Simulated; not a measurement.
The calculation used DFT PBE, scalar-relativistic, plane waves, PAW, and for the lanthanide a 4f-in-core norm-conserving potential. All cells share a 690 eV cutoff and Γ-centred k meshes spaced at most about 0.3 Å⁻¹ (about 0.25 or finer for metals, 2π included). Spin is collinear in cells that carry moments; the others ran without spin or lost their moments.

These are static total energies at zero pressure.

Two forms of SmNbS3 were relaxed alike.

A. (no moments)

```
CELL_PARAMETERS angstrom
4.77015 0.00000 0.00000
0.00000 4.77015 0.00000
0.00000 0.00000 4.77015
ATOMIC_POSITIONS crystal
Sm 0.00000 0.00000 0.00000
Nb 0.50000 0.50000 0.50000
S 0.00000 0.50000 0.50000
S 0.50000 0.00000 0.50000
S 0.50000 0.50000 0.00000
```

B. (opposed, unequal moments (Nb +2.8, S -0.3 μB) on the magnetic atoms, averaged by element; signs in the order of the file 0 + − − −)

```
CELL_PARAMETERS angstrom
5.24014 0.00000 0.00000
0.00000 5.24014 0.00000
0.00000 0.00000 5.24014
ATOMIC_POSITIONS crystal
Sm 0.50000 0.50000 0.50000
Nb 0.00000 0.00000 0.00000
S 0.00000 0.50000 0.50000
S 0.50000 0.00000 0.50000
S 0.50000 0.50000 0.00000
```

**Question.** Which placement of the atoms is lower in energy, and by how much?

**Answer.** A is lower, by 1.18 eV/atom. The two share one framework of sites and differ in which element sits where. A has the cubic perovskite type, space group Pm-3m (No. 221), 21.7 Å³/atom and no gap on its mesh; B has the cubic perovskite type, space group Pm-3m (No. 221), 28.8 Å³/atom and no gap. Counting S atoms around Nb and Sm (those within 1.25 times the shortest such distance or 1.15 times the sum of covalent radii, 1.27 where that leaves under three; the shortest distance is added where it exceeds 1.18 times the sum of covalent radii), A has Sm 12, Nb 6 and B has Sm 6, Nb 12 from 3.7 Å. Their magnetic states differ too. The denser one is the lower, and pressure would at first widen the difference. In A, around Sm lie 12 S at 3.37 Å; Nb has 6 S at 2.39 Å; S is surrounded by 2 Nb at 2.39 Å, 4 Sm at 3.37 Å and 8 S at 3.37 Å. In B, Sm is surrounded by 6 S at 2.62 Å; Nb is surrounded by 12 S at 3.71 Å; S has 2 Sm at 2.62 Å, 4 Nb at 3.71 Å and 8 S at 3.71 Å. Both come from invented guesses. The lowest form computed isn't among them: it has space group P4mm (No. 99), 23.2 Å³/atom and lies 131 meV/atom below the best shown.

Another magnetic order may lie lower.

The lanthanide is trivalent by construction, without f bands, f moments or other valences.
